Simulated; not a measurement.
These are results of DFT PBE, scalar-relativistic, plane waves, PAW, not measurements. All cells share a 420 eV cutoff and Γ-centred k meshes spaced about 0.3 Å⁻¹ or finer (0.25 for metals, 2π included). Collinear spin in cells that started with moments and kept them past the coarse steps, no spin elsewhere.

These are static total energies at zero pressure. All come from trial cells, and lower structures may exist.

**Question.** Order these relaxed structures of MoBr2 by energy, lowest first, with the energy over the lowest of them.
A. Space group Cmmm (No. 65), orthorhombic, a = 7.986 Å, b = 9.200 Å, c = 3.789 Å. Around Mo lie 4 Br at 2.61 Å; Br is surrounded by 2 Mo at 2.61 Å.
B. Space group C2/m (No. 12), monoclinic, a = 6.605 Å, b = 3.379 Å, c = 7.448 Å, β = 93.1°. Around Mo lie 6 Br at 2.64 Å; Br is surrounded by 3 Mo at 2.64 Å.
C. Space group P4_2/mmc (No. 131), tetragonal, a = 3.787 Å, c = 15.817 Å. Around Mo lie 4 Br at 2.60 Å; Br has 2 Mo at 2.60 Å.

**Answer.** B (0 meV/atom), A (113 meV/atom), C (139 meV/atom). Forms: B C2/m, moments up to 1.1 μB; A Cmmm, moments up to 2.8 μB; C P4_2/mmc, moments up to 2.6 μB. Counting Br atoms around Mo (those within 1.25 times the shortest such distance or 1.15 times the sum of covalent radii): B has Mo 6; A has Mo 4; C has Mo 4.

Weakly bound directions are ill-defined at this level, which has no dispersion term (C2/m, Cmmm, P4_2/mmc), and this can change margins and order among such cells. The magnetic state reached may not be the lowest. Cells relaxed within their symmetry can be saddle points. Some structure types and database cells were kept out of the candidates from the start, so a known form may be missing.

Timing: 6 of the runs behind this (PBE cell relaxation; inputs of 3 to 6 atoms) needed 46 s to 3.5 min of wall time each (median 93 s), on one thread of Intel Xeon at 2.7 GHz. Launch command: `dft run input.yaml --threads 1 --pin off --max-ram 2560MiB --backend cpu --events-out ev --progress --plain --runs-dir out`. The hosts were shared with other jobs. The program was a development build.
